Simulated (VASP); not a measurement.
**TiSe: equation of state with PBE**

Crystal: TiSe.

```xyz
2
Lattice="0.0000 3.1030 3.1030 3.1030 0.0000 3.1030 3.1030 3.1030 0.0000" Properties=species:S:1:pos:R:3 pbc="T T T"
Ti    0.0000    0.0000    0.0000
Se    1.5515    1.5515    1.5515
```

The cell comes from a database or a generator and needn't be the stable form of this composition.

```json
{"Program": "VASP 6.6.1", "Task": "equation of state", "Functional": "PBE", "Potentials or basis": "VASP PAW PBE potentials, release 64 (Ti_sv, Se)", "Cutoff": "520 eV", "k mesh": "8 × 8 × 8", "Occupations": "fermi-dirac, width 0.05 eV", "Spin": "no spin polarisation"}
```

```
Equilibrium volume : outside the volumes run
```

Energy against volume, from the lowest point:
```
volume (Å³/atom)  energy (meV/atom)
          28.085               0.00
          28.683              31.97
          29.280              66.16
          29.878             102.25
          30.475             139.97
          31.073             179.07
          31.670             219.34
```

All runs of the series together: 4.1 min on 1 thread of AMD EPYC 7R43 64-Core Processor (Zen 3) (shared host).
